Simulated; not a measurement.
Input

```yaml
crystal:
  lattice:
    - [3.2445831972, 0.0, 0.0]
    - [-1.6222915986, 2.8098914735, 0.0]
    - [0.0, 0.0, 5.1573640567]
  atoms:
    - { symbol: Zr, position: [0.3333333333, 0.6666666667, 0.25] }
    - { symbol: Zr, position: [0.6666666667, 0.3333333333, 0.75] }
hamiltonian:
  xc: r2scan
  pseudopotentials:
    kind: paw
    paw:
      Zr: "pseudopotentials/Zr.paw"
basis:
  ecutwfc: 500
  fft_grid_basis: typed
kpoints:
  mp_grid: { grid: [6, 6, 3], shift: [0, 0, 0] }
magnetization:
  spin_polarized: false
scf:
  occupations: { method: fermi_dirac, width: 0.1 }
```

Terminal output

```
Engine: dft, x86_64-unknown-linux-gnu
Pseudopotentials: kind: paw
Pseudopotential: Zr, paw, valence charge 12, recommended cutoff 500 eV (meta_gga) 
Functional definition: r2SCAN
  parameter k0 = 0.174
  parameter k1 = 0.065
  parameter a1 = 4.9479
  exchange = r2scan_x(k0 = k0, k1 = k1, a1 = a1)
  correlation = r2scan_c
Crystal: 2 atoms, lattice volume = 47.019 Å³
Basis set: ecut = 500 eV, 1177 PW (Γ), exchange–correlation on 96×96×160 points (64 copies of the dense FFT grid, shifted against one another)
Bands: 16, of which v1, the nominal top of the filled ones, is band 12 counted from 1 (11 counted from 0)
Symmetry: 24 space group operations
Space group: P63/mmc (ITA 194), of the structure as read, at distance tolerance 3.6e-5 Å
k-points: 14 of 108
Non-local potential: Zr, projectors of the file, l = 0: 3, l = 1: 2, l = 2: 2, l = 3: 2
PAW form: soft (Blöchl's): semilocal exchange-correlation on the pseudo side does not see the compensation charge
PAW frozen core: Zr, regenerated for the run's functional (the file was generated under x = pbe(κ = 0.804, μ = 0.2195149727645171), c = pbe(β = 0.06672455060314922))
PAW one-centre angular grid: Zr, 590 points (default); XC on 160 Gauss nodes
Initial density: superposition of atomic densities (neutral atoms: chi_scale 0, normalization atom), corrected by the library's trained network
Initial wavefunctions: pseudopotential atomic-orbital guess
Functional: x = r2scan, c = r2scan; τ floored in thin density (d = 2e-4 eV/Å³)
SCF iter   1: F=—  HF=-8389.971243 eV  |F-HF|=—  |Δ(HF+E_count)|=         —  Δρ=7.07e-3  dr2=1.87e-2  dr2_τ=9.87e-3  ethr=1.77e-3  ⟨swp⟩=4.9  Hψ=954  notcnv=0
SCF iter   2: F=—  HF=-8390.028966 eV  |F-HF|=—  |Δ(HF+E_count)|=   5.77e-2  Δρ=4.78e-3  dr2=8.32e-3  dr2_τ=4.46e-4  ethr=7.77e-5  ⟨swp⟩=2.0  Hψ=556  notcnv=0
SCF iter   3: F=—  HF=-8390.030001 eV  |F-HF|=—  |Δ(HF+E_count)|=   1.04e-3  Δρ=6.12e-4  dr2=1.24e-4  dr2_τ=4.73e-5  ethr=3.47e-5  ⟨swp⟩=2.1  Hψ=364  notcnv=0
SCF iter   4: F=—  HF=-8390.030134 eV  |F-HF|=—  |Δ(HF+E_count)|=   1.33e-4  Δρ=2.21e-4  dr2=2.01e-5  dr2_τ=6.16e-7  ethr=5.15e-7  ⟨swp⟩=2.8  Hψ=401  notcnv=0
SCF iter   5: F=—  HF=-8390.030142 eV  |F-HF|=—  |Δ(HF+E_count)|=   7.79e-6  Δρ=4.95e-5  dr2=9.49e-7  dr2_τ=3.55e-8  ethr=8.37e-8  ⟨swp⟩=2.7  Hψ=338  notcnv=0
SCF iter   6: F=-8390.030143 eV  HF=-8390.030143 eV  |F-HF|=5.03e-8  |Δ(HF+E_count)|=   1.12e-6  Δρ=1.42e-5  dr2=8.86e-8  dr2_τ=2.63e-9  ethr=4.17e-10  ⟨swp⟩=3.0  Hψ=595  notcnv=0
SCF 1 converged in 6 iterations: F = -8390.030143 eV  dr2 = 8.86e-8
SCF converged after 6 iterations
Free energy (F): -8390.030143 eV
Harris-Foulkes:  -8390.030143 eV  (|F-HF|=5.03e-8)
Internal energy: -8389.943080 eV  (E = F + TS)
E sigma→0 (E₀):  -8389.986611 eV
Entropy (-TS):   -0.087064 eV (-43.532 meV/atom)
Fermi energy:    13.886979 eV
--- Per-component energies (eV) ---
  E_band       = -216.644037
  E_kinetic    = 663.185146
  E_local      = -1258.292824  (includes V_loc(G=0)·N_el)
  E_nonlocal   = 159.864373
  E_hartree    = 388.145450
  E_xc         = -310.191786
  E_vxc        = -420.398101  (∫ρ·V_xc dr)
  E_paw        = -5942.034884  (= ΣΔE_a)
  E_vpaw       = -162.079613  (= ΣTr[D̂ρ^β])
  E_aug_tail   = 0.000018  (compensation charges beyond the density's cutoff)
  E_vtau       = 24.786013  (kinetic-family band-sum trace: ∫τ·v_τ [+ j·A + Jᵃ·Aᵃ] dr)
  E_ewald      = -2090.289089
  E_core_change = -0.329483  (= ΣΔE_core)
  E_smearing   = -0.087064  (= −TS)
  E_closure    = 0.000000  (closes the sum)
  Σ components = -8390.030143   (vs F -8390.030143, Δ=0.00e0)
```

The run behind this (2 atoms in its input) needed 0.44 s (wall time) on 4 threads (processor not recorded). The program was a development build.
